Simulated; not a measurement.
# MnGe: pressure up to the limit of the methods

One table from this session's results is given with a row withheld; the runs are named, their logs left out.

Method: DFT PBE, with the methods named in each step.

4 further runs of the same task are left out: 3 that didn't finish, 1 set aside as unsound or not needed.

### The structure to begin with

The structure is cubic, space group F-43m (No. 216). The conventional cell has a = 5.679 Å, b = 5.679 Å, c = 5.679 Å, α = 90.00°, β = 90.00°, γ = 90.00°. Mn (site symmetry -43m) is surrounded by 4 Ge at 2.46 Å. Around Ge (site symmetry -43m) lie 4 Mn at 2.46 Å.

As a file:

```xyz
2
Lattice="0.0000 2.8396 2.8396 2.8396 0.0000 2.8396 2.8396 2.8396 0.0000" Properties=species:S:1:pos:R:3 pbc="T T T"
Mn    0.0000    0.0000    0.0000
Ge    1.4198    1.4198    1.4198
```

Whether this phase is the stable one at these pressures isn't tested.

Atoms are numbered in the order of the input: Mn1, Ge2.

Set-up of the first run:

File input.yaml:

```yaml
crystal:
  lattice:
    - [0.0, 2.8395802225, 2.8395802225]
    - [2.8395802225, 0.0, 2.8395802225]
    - [2.8395802225, 2.8395802225, 0.0]
  atoms:
    - { symbol: Mn, position: [0.0, 0.0, 0.0], spin: 3.0 }
    - { symbol: Ge, position: [0.25, 0.25, 0.25] }
magnetization:
  spin_polarized: true
kpoints:
  mp_grid: { grid: [12, 12, 12] }
scf:
  occupations: { method: fermi_dirac, width: 0.05 }
hamiltonian:
  xc: pbe
  pseudopotentials: { kind: paw }
output:
  forces: true
  stress: true
relax:
  f_tol: 0.005
  max_steps: 40
  cell: {}
```

Started as:

```console
$ dft run input.yaml --threads 1 --pin off --max-ram 3072MiB --backend cpu --events-out ev --progress --plain --runs-dir out
```

Among the steps run: Cell relaxed at zero pressure, PAW; More of the same log: cell relaxed at zero pressure; Volume scaled by 1, PAW; Volume scaled by 0.88, PAW; Volume scaled by 0.78, PAW; Volume scaled by 0.68, PAW; Volume scaled by 0.58, PAW; Volume scaled by 0.5, PAW; Volume scaled by 0.43, PAW; Volume scaled by 0.43, PAW (source dft).

One table of the session follows, with a row left open; its other results are not shown here.

```
             method  volume over the first  volume (Å³/atom)  pressure (GPa)  moment Mn1 (μB)  moment Ge2 (μB)
                PAW                      1            22.329            0.01             3.17            -0.22
                PAW                   0.88            19.649            7.80             2.77            -0.16
                PAW                   0.78                 ?               ?                ?                ?
                PAW                   0.68            15.184           44.31             1.97            -0.07
                PAW                   0.58            12.951           88.07             1.30            -0.04
                PAW                    0.5            11.164          157.89             0.94            -0.02
                PAW                   0.43             9.601          271.12             0.85             0.00
PAW (source dft)                   0.43             9.601          270.96             0.85             0.00
```

Q: Estimate the row for PAW, 0.78 from the others.

**Answer.** volume (Å³/atom): 17.416; pressure (GPa): 20.38; moment Mn1 (μB): 2.37; moment Ge2 (μB): -0.12. In the column «volume (Å³/atom)» it lies between PAW, 0.68 (15.184) and PAW, 0.88 (19.649).

To keep in mind: Other magnetic orders may lie lower; this is the state that the run reached.

Run times: 9 timed runs behind this (inputs of 2 atoms) took 13 to 65 s of wall time each (median 18 s), on one thread of Arm Neoverse V1. The hosts were shared, so the times are rough. The program was a development build.
